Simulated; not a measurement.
**Ba2HN: a short molecular-dynamics run**

What does Ba2HN do over 30 steps of 0.5 fs at constant energy, with velocities drawn for 900 K? The cell is a distorted structure of 8 atoms, taken as it stands, without a relaxation.

All numbers below are computed with an electronic-structure code (DFT PBE, plane waves, PAW, scalar-relativistic, no spin polarisation).

## 1. The starting structure

The cell holds 8 atoms (Ba4H2N2): a = 7.131 Å, b = 4.131 Å, c = 7.366 Å, α = 89.51°, β = 71.45°, γ = 90.05°.

As a file:

```
N Ba H
1.0
     6.17740    3.56292   -0.01742
    -2.06697    3.57649    0.01916
     2.02811    1.20726    6.97786
N Ba H
2 4 2
Cartesian
  5.9400 5.8895 3.6169
  2.1856 5.7825 4.1866
  2.1173 3.7047 4.8935
  3.9615 7.0251 5.1426
  0.1308 4.3705 1.9865
  3.7599 5.0227 2.2357
  6.1329 3.5407 0.4403
  2.3736 3.6500 0.0770
```

## 2. Dynamics

Contents of input.yaml:

```yaml
crystal:
  lattice:
    - [6.177402, 3.562916, -0.017417]
    - [-2.066969, 3.576487, 0.019158]
    - [2.028105, 1.207261, 6.977858]
  atoms:
    - { symbol: "N", position: [0.962549, 0.51252, 0.519334] }
    - { symbol: "N", position: [0.472999, 0.943564, 0.598576] }
    - { symbol: Ba, position: [0.28516, 0.51529, 0.70058] }
    - { symbol: Ba, position: [0.730292, 0.988253, 0.736091] }
    - { symbol: Ba, position: [0.228954, 0.89846, 0.282785] }
    - { symbol: Ba, position: [0.702843, 0.596005, 0.320521] }
    - { symbol: H, position: [0.971359, 0.000207, 0.06553] }
    - { symbol: H, position: [0.540626, 0.478237, 0.011071] }
kpoints:
  mp_grid: { grid: [2, 4, 2] }
magnetization:
  spin_polarized: false
scf:
  occupations: { method: tetrahedron }
hamiltonian:
  pseudopotentials: { kind: paw }
  xc: pbe
basis:
  ecutwfc: 420
md:
  timestep: 0.5
  n_steps: 30
  ensemble: nve
  temperature: 900.0
  initial_velocities: maxwell_boltzmann
  seed: 917051
```

Started as:

```sh
$ dft run input.yaml --threads 2 --pin off --max-ram 2560MiB --backend cpu --events-out ev --progress --plain --runs-dir out
```

Standard output, cut to the lines that bear on the results:

```text
Warning: md: with tetrahedron occupations the Hellmann–Feynman forces and the energy need not agree, and the misfit can accumulate along the trajectory (scf.occupations.method in the input reference, under Limitations); prefer a smearing scheme for the dynamics
Warning: md: disabling space-group detection — thermal motion breaks the input geometry's symmetry, so no spatial operation reduces the k-mesh or symmetrises the density; time reversal is kept, so that k and −k are solved as one point where they differ and the mesh holds both, and exact [...]
Warning: RAYON_NUM_THREADS=2 ignored (pool sized by the plan → 2); use --threads N
band count auto-derived: 36 (N_el = 52.0; filled up to band 26; 34 by the electrons, moments and atoms)
[...]
Pseudopotentials: kind: paw
Pseudopotential: N, paw, valence charge 5, recommended cutoff 420 eV (normal), N.paw
Pseudopotential: Ba, paw, valence charge 10, recommended cutoff 420 eV (normal), Ba.paw
Pseudopotential: H, paw, valence charge 1, recommended cutoff 420 eV (normal), H.paw
Functional definition: PBE
[...]
Crystal: 8 atoms, lattice volume = 205.718 Å³
Basis set: ecut = 420 eV, 4003 PW (Γ), exchange–correlation on 96×60×100 points (8 copies of the dense FFT grid, shifted against one another)
Bands: 36, of which v1, the nominal top of the filled ones, is band 26 counted from 1 (25 counted from 0)
Symmetry: 1 space group operations
k-points: 12 of 16 (time reversal used)
[...]
SCF iter   1: F=—  HF=-24600.255617 eV  |F-HF|=—  |Δ(HF+E_count)|=         —  Δρ=2.53e-3  dr2=2.26e-2  ethr=1.77e-3  ⟨swp⟩=8.2  Hψ=2499  notcnv=0  defer=2
[...]
md step     0: t =     0.00 fs  T =   900.0 K  F+E_penalty+E_count = -24600.25761465 eV  E_kin = 0.814338 eV  conserved = -24599.44327666 eV  (9 SCF iters)
[...]
md step     1: t =     0.50 fs  T =   891.6 K  F+E_penalty+E_count = -24600.24997582 eV  E_kin = 0.806702 eV  conserved = -24599.44327384 eV  (8 SCF iters)
[...]
SCF iter   4: F=—  HF=-24600.244355 eV  |F-HF|=—  |Δ(HF+E_count)|=   1.67e-5  Δρ=5.84e-5  dr2=1.11e-5  ethr=2.08e-7  ⟨swp⟩=2.9  Hψ=660  notcnv=0
```

## 3. The output, continued

The log, continued, cut to the lines that bear on the results:

```text
SCF iter   5: F=—  HF=-24600.244388 eV  |F-HF|=—  |Δ(HF+E_count)|=   3.34e-5  Δρ=4.62e-5  dr2=7.28e-6  ethr=2.14e-8  ⟨swp⟩=3.4  Hψ=764  notcnv=0
[...]
md step     2: t =     1.00 fs  T =   885.4 K  F+E_penalty+E_count = -24600.24438616 eV  E_kin = 0.801114 eV  conserved = -24599.44327219 eV  (8 SCF iters)
[...]
md step     9: t =     4.50 fs  T =   905.5 K  F+E_penalty+E_count = -24600.26257302 eV  E_kin = 0.819281 eV  conserved = -24599.44329178 eV  (2 SCF iters)
[...]
md step    16: t =     8.00 fs  T =  1018.5 K  F+E_penalty+E_count = -24600.36492017 eV  E_kin = 0.921566 eV  conserved = -24599.44335431 eV  (3 SCF iters)
[...]
md step    23: t =    11.50 fs  T =  1174.1 K  F+E_penalty+E_count = -24600.50581554 eV  E_kin = 1.062385 eV  conserved = -24599.44343051 eV  (2 SCF iters)
[...]
Free energy (F): -24600.635531 eV
[...]
E sigma→0 (E₀):  -24600.635531 eV
Fermi energy:    7.173061 eV
[...]
--- Forces (eV/Å), atoms counted from 1 ---
  atom   1  N      0.30764526     0.79353423    -0.88403667
  atom   2  N     -1.49787116     0.00470696    -1.31839278
  atom   3  Ba    -0.47395970    -1.42424453     1.25112674
  atom   4  Ba     1.45940232     1.12220154     0.86386468
  atom   5  Ba    -1.25188487    -0.12029223     0.87879778
  atom   6  Ba     1.04805770    -0.18289705    -0.30375027
  atom   7  H      0.11127885     0.19722565    -0.25788097
  atom   8  H      0.29733481    -0.39023719    -0.22972597
[...]
--- Band table (eV; the first three rows and the last of 12) ---
[...]
--- MD trajectory: 30 steps, t = 0.0 → 15.0 fs ---
  final state: T = 1317.5 K   F+E_penalty+E_count = -24600.63553145 eV   E_kin = 1.192099 eV
  conserved energy: peak-to-peak 1.764e-4 eV (2.204e-5 eV/atom) over 15.0 fs
```

Run time: 2 min. Hardware: 2 threads of Arm Neoverse N1, shared host; peak memory 0.5 GiB.

## 4. What the atoms did

One step in 2; energies are changes from step 0; msd is the mean square displacement from the start, the centre of mass held:

| time (fs) | T (K) | potential energy change (meV/atom) | total energy change (meV/atom) | msd H (Å²) | msd N (Å²) | msd Ba (Å²) |
| --- | --- | --- | --- | --- | --- | --- |
| 0.0 | 900 | 0.0 | 0.00 | 0.000 | 0.000 | 0.000 |
| 1.0 | 885 | 1.7 | 0.00 | 0.000 | 0.000 | 0.000 |
| 2.0 | 880 | 2.3 | 0.00 | 0.002 | 0.001 | 0.000 |
| 3.0 | 884 | 1.9 | 0.00 | 0.004 | 0.002 | 0.000 |
| 4.0 | 896 | 0.4 | 0.00 | 0.008 | 0.003 | 0.000 |
| 5.0 | 917 | -1.9 | 0.00 | 0.013 | 0.004 | 0.000 |
| 6.0 | 945 | -5.1 | 0.00 | 0.020 | 0.006 | 0.001 |
| 7.0 | 979 | -9.0 | -0.01 | 0.029 | 0.007 | 0.001 |
| 8.0 | 1019 | -13.4 | -0.01 | 0.041 | 0.009 | 0.001 |
| 9.0 | 1061 | -18.3 | -0.01 | 0.054 | 0.010 | 0.002 |
| 10.0 | 1106 | -23.3 | -0.02 | 0.070 | 0.012 | 0.002 |
| 11.0 | 1152 | -28.5 | -0.02 | 0.089 | 0.014 | 0.002 |
| 12.0 | 1196 | -33.5 | -0.02 | 0.110 | 0.016 | 0.003 |
| 13.0 | 1239 | -38.4 | -0.02 | 0.133 | 0.017 | 0.004 |
| 14.0 | 1279 | -42.9 | -0.02 | 0.158 | 0.019 | 0.004 |
| 15.0 | 1317 | -47.2 | -0.02 | 0.184 | 0.021 | 0.005 |

time (fs), T (K) and a bar:
```
      0.0        900 #
      0.5        892 #
      1.5        882 
      2.0        880 
      2.5        881 
      3.5        889 #
      4.0        896 #
      4.5        905 ##
      5.0        917 ###
      6.0        945 ####
      6.5        961 ######
      7.0        979 #######
      8.0       1019 ##########
      8.5       1040 ###########
      9.0       1061 ############
     10.0       1106 ################
     10.5       1129 #################
     11.0       1152 ###################
     11.5       1174 ####################
     12.5       1218 #######################
     13.0       1239 #########################
     13.5       1259 ##########################
     14.5       1299 #############################
     15.0       1317 ##############################
```

## 5. Frames from the trajectory

Extended XYZ, with forces in eV/Å:

```xyz
8
Lattice="6.177 3.563 -0.017 -2.067 3.576 0.019 2.028 1.207 6.978" Properties=species:S:1:pos:R:3:forces:R:3 pbc="T T T" time_fs=2.0 T=880 dE=0.0182
N     5.930    5.868    3.637    0.127    0.485   -1.210
N     2.208    5.781    4.195   -0.887    1.551   -2.357
Ba    2.117    3.695    4.899   -0.895   -3.129    2.234
Ba    3.958    7.031    5.145    1.656    1.478    1.036
Ba    0.131    4.373    1.979   -0.968   -0.344    0.396
Ba    3.762    5.026    2.233    1.137    0.090   -0.586
H     6.108    3.525    0.466    0.147    0.032    0.109
H     2.339    3.680    0.082   -0.319   -0.163    0.379
8
Lattice="6.177 3.563 -0.017 -2.067 3.576 0.019 2.028 1.207 6.978" Properties=species:S:1:pos:R:3:forces:R:3 pbc="T T T" time_fs=4.0 T=896 dE=0.0035
N     5.920    5.847    3.655    0.184    0.567   -1.263
N     2.228    5.783    4.198   -1.062    1.314   -2.303
Ba    2.116    3.685    4.905   -0.838   -2.945    2.123
Ba    3.956    7.038    5.147    1.710    1.504    1.090
Ba    0.132    4.375    1.971   -0.987   -0.363    0.441
Ba    3.765    5.030    2.230    1.125    0.054   -0.522
H     6.089    3.511    0.497    0.166    0.074    0.070
H     2.292    3.704    0.102   -0.296   -0.205    0.364
8
Lattice="6.177 3.563 -0.017 -2.067 3.576 0.019 2.028 1.207 6.978" Properties=species:S:1:pos:R:3:forces:R:3 pbc="T T T" time_fs=5.5 T=930 dE=-0.0271
N     5.913    5.832    3.665    0.220    0.622   -1.274
N     2.242    5.787    4.195   -1.181    1.113   -2.234
Ba    2.115    3.677    4.910   -0.790   -2.767    2.024
Ba    3.954    7.043    5.149    1.732    1.504    1.118
Ba    0.132    4.376    1.965   -1.001   -0.365    0.473
Ba    3.767    5.032    2.228    1.114    0.021   -0.475
H     6.079    3.502    0.521    0.174    0.105    0.032
H     2.250    3.717    0.126   -0.268   -0.232    0.336
8
Lattice="6.177 3.563 -0.017 -2.067 3.576 0.019 2.028 1.207 6.978" Properties=species:S:1:pos:R:3:forces:R:3 pbc="T T T" time_fs=7.5 T=998 dE=-0.0890
N     5.904    5.815    3.676    0.259    0.684   -1.251
N     2.256    5.796    4.186   -1.316    0.834   -2.104
Ba    2.114    3.665    4.917   -0.721   -2.495    1.877
Ba    3.952    7.050    5.152    1.735    1.474    1.130
Ba    0.132    4.378    1.958   -1.025   -0.352    0.521
Ba    3.770    5.036    2.225    1.099   -0.027   -0.418
H     6.072    3.493    0.554    0.178    0.146   -0.028
H     2.184    3.726    0.170   -0.210   -0.263    0.273
8
Lattice="6.177 3.563 -0.017 -2.067 3.576 0.019 2.028 1.207 6.978" Properties=species:S:1:pos:R:3:forces:R:3 pbc="T T T" time_fs=9.5 T=1084 dE=-0.1663
N     5.895    5.799    3.684    0.287    0.732   -1.191
N     2.268    5.806    4.172   -1.417    0.564   -1.936
Ba    2.112    3.653    4.924   -0.650   -2.201    1.718
Ba    3.951    7.058    5.155    1.706    1.412    1.111
Ba    0.131    4.380    1.950   -1.060   -0.321    0.583
Ba    3.774    5.039    2.222    1.084   -0.077   -0.369
H     6.071    3.491    0.587    0.173    0.179   -0.094
H     2.111    3.726    0.223   -0.122   -0.289    0.179
8
Lattice="6.177 3.563 -0.017 -2.067 3.576 0.019 2.028 1.207 6.978" Properties=species:S:1:pos:R:3:forces:R:3 pbc="T T T" time_fs=11.0 T=1152 dE=-0.2279
N     5.890    5.788    3.687    0.300    0.760   -1.125
N     2.273    5.815    4.158   -1.469    0.380   -1.787
Ba    2.111    3.643    4.930   -0.599   -1.978    1.592
Ba    3.950    7.064    5.157    1.662    1.347    1.072
Ba    0.131    4.381    1.945   -1.100   -0.283    0.646
Ba    3.777    5.042    2.219    1.073   -0.112   -0.340
H     6.075    3.493    0.609    0.164    0.197   -0.144
H     2.052    3.718    0.268   -0.031   -0.310    0.086
8
Lattice="6.177 3.563 -0.017 -2.067 3.576 0.019 2.028 1.207 6.978" Properties=species:S:1:pos:R:3:forces:R:3 pbc="T T T" time_fs=13.0 T=1239 dE=-0.3069
N     5.883    5.776    3.689    0.308    0.784   -1.014
N     2.278    5.828    4.134   -1.503    0.170   -1.563
Ba    2.109    3.630    4.938   -0.533   -1.690    1.422
Ba    3.950    7.072    5.161    1.575    1.241    0.986
Ba    0.130    4.383    1.938   -1.171   -0.213    0.753
Ba    3.781    5.045    2.216    1.060   -0.153   -0.314
H     6.085    3.502    0.633    0.142    0.207   -0.206
H     1.974    3.697    0.330    0.121   -0.345   -0.064
8
Lattice="6.177 3.563 -0.017 -2.067 3.576 0.019 2.028 1.207 6.978" Properties=species:S:1:pos:R:3:forces:R:3 pbc="T T T" time_fs=15.0 T=1317 dE=-0.3779
N     5.877    5.766    3.689    0.308    0.794   -0.884
N     2.278    5.842    4.107   -1.498    0.005   -1.318
Ba    2.107    3.616    4.947   -0.474   -1.424    1.251
Ba    3.950    7.081    5.165    1.459    1.122    0.864
Ba    0.128    4.385    1.931   -1.252   -0.120    0.879
Ba    3.785    5.048    2.213    1.048   -0.183   -0.304
H     6.101    3.520    0.650    0.111    0.197   -0.258
H     1.900    3.663    0.390    0.297   -0.390   -0.230
```

## 6. What came out

| quantity | value |
| --- | --- |
| length | 30 steps of 0.5 fs |
| temperature, first and last step | 900 and 1317 K |
| temperature, second half | mean 1161 K, from 998 to 1317 K |
| potential energy, second half | -29 meV/atom from the start |
| largest change of the total energy | 0.02 meV/atom |
| mean square displacement, second half | H 0.100, N 0.014, Ba 0.003 Å² |

The temperature starts at 900 K and averages 1161 K in the second half, where it still rises, from 998 to 1317 K; the start was no minimum (force components up to 3.2 eV/Å), and the potential energy that it sheds (29 meV/atom) turns into motion. The total energy strays from its start by at most 0.02 meV/atom, under 0.1 % of the mean kinetic energy, which is good for a step of 0.5 fs. The farthest move is 0.57 Å, against a mean nearest distance of 2.6 Å at the start: no atom has changed site so far. Settings off the usual here: scf.occupations.width, scf.occupations.method. Averages from a run of 15 fs with 8 atoms are rough. The nuclei move classically, without zero-point motion, which matters most for hydrogen. The k-mesh is coarse.
